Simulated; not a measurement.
Theory: DFT PBE, scalar-relativistic, plane waves, PAW. All cells share a 420 eV cutoff and Γ-centred k meshes spaced at most about 0.3 Å⁻¹ (2π included). No spin polarisation.

Formation energies are uncorrected and refer to the elements' standard structures at the same level.

Temperature and zero-point effects are left out. Larger cells and other orderings weren't all tried, so the list isn't exhaustive. Spin–orbit coupling, which can matter for Te, is left out. Kohn–Sham gaps at this level usually fall short of measured ones. The missing spin–orbit coupling can work the other way here. The reference form of Te is held partly by dispersion forces, which this level lacks.

A search for Mg₃BeTe₄ gave 6 distinct relaxed structures. Coordination counts Te atoms around Be and Mg (those within 1.25 times the shortest such distance or 1.15 times the sum of covalent radii). Cells relaxed within their symmetry can be saddle points.

Question: What is the best candidate for Mg₃BeTe₄?

Answer: The one with Mg and Be ordered on wurtzite sites, space group Pmn2_1 (No. 31), reached from: a cell proposed by chemical analogy. It has a = 8.904 Å, b = 7.702 Å, c = 7.276 Å, 31.2 Å³/atom, a gap of 2.44 eV on the mesh. Mg on a site of symmetry 1 is surrounded by 4 Te at 2.79–2.82 Å; Mg on a site of symmetry m has 4 Te at 2.81–2.85 Å; around Be lie 4 Te at 2.47–2.49 Å; Te on a site of symmetry m has 1 Be at 2.47 Å and 3 Mg at 2.79–2.81 Å; 2 more sites not described. Its energy over the elements is −0.728 eV/atom. It lies below the elements, which doesn't yet make it stable against other compounds or structures. An observed structure of this formula, if there is one, may be missing.

```
Mg Be Te
1.0
     8.90382    0.00000    0.00000
     0.00000    7.70227    0.00000
     0.00000    0.00000    7.27582
Mg Be Te
6 2 8
Cartesian
  2.2471 5.1654 3.6335
  6.6567 5.1654 3.6335
  0.0000 1.2043 3.6133
  2.2048 2.5368 7.2714
  6.6990 2.5368 7.2714
  4.4519 6.4980 7.2512
  0.0000 6.3905 7.2693
  4.4519 1.3117 3.6314
  0.0000 6.3464 2.4647
  0.0000 1.0151 6.4355
  4.4519 1.3558 6.1027
  4.4519 6.6872 2.7976
  2.4157 2.4752 2.8093
  6.4881 2.4752 2.8093
  2.0362 5.2271 6.4472
  6.8676 5.2271 6.4472
```

Question: How much higher is the I-42m structure with 31.2 Å³/atom and coordination Mg 4, Be 4 (reached from: a cell proposed by chemical analogy)?

Answer: 4 meV/atom. Its gap on the mesh is 2.41 eV.

Question: How much higher is the P-43m structure with 36.3 Å³/atom and coordination Mg 4, Be 4 (reached from: NbCu3Se4 type (P-43m))?

Answer: 64 meV/atom. Its gap on the mesh is 2.29 eV.
